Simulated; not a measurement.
## Replacing S in GdS

Computed with an electronic-structure code (plane waves, PAW, 420 eV cutoff): PBE+U, scalar-relativistic, spin polarisation where moments were expected, Gaussian smearing of 0.05 eV. U_eff = 6 eV on Gd 4f.

GdS was relaxed to zero pressure in the antiNiAs structure, built from a prototype.

It takes space group P6_3/mmc (No. 194, hexagonal). The conventional cell has a = 3.862 Å, b = 3.862 Å, c = 6.911 Å, α = 90.00°, β = 90.00°, γ = 120.00°. Gd (site symmetry -6m2) has 6 S at 2.82 Å as nearest neighbours. Around S (site symmetry -3m) lie 6 Gd at 2.82 Å. Neighbours are those within 15 % of a site's shortest distance, so a longer bond may be listed from one end only.

Results for GdS†: a (Å) 3.862, c (Å) 6.911, V (Å³/atom) 22.31, shortest unlike bond (Å) 2.82, gap (eV) metal, largest moment (μB) 7.18, moments opposed, B0 (GPa) 85.

Problem. All S is replaced by Se and the cell relaxed again in the same space group, with U_eff = 6 eV on Gd 4f. What comes out?

Solution. GdSe†: a (Å) 3.987, c (Å) 7.326, V (Å³/atom) 25.21, shortest unlike bond (Å) 2.94, gap (eV) metal, largest moment (μB) 7.24, moments opposed, B0 (GPa) 72.

The volume changes by +13.0 %, or +4.2 % in mean length, and the shortest unlike bond by 0.12 Å. The bulk modulus goes from 84.9 to 72.0 GPa, as V^−1.3: with like bonding the larger cell is the softer.

Whether GdS and GdSe form in this structure isn't claimed. † A lower electronic state or magnetic order may exist, which would shift these entries. The magnetic order is the one that the runs kept or chose among a few; it needn't be the lowest. The heavy elements are treated without spin–orbit coupling.

All runs used the PAW datasets of the set soft_2.

Run times: 16 of the runs behind this (inputs of 4 atoms) took 27 s to 2 min of wall time each (median 44 s), on 2 threads of Arm Neoverse V2. Launch command: `dft run input.yaml --threads 2 --pin off --max-ram 2662MiB --backend cpu --events-out ev --progress --plain --runs-dir out`. The hosts were shared, and the program was a development build.
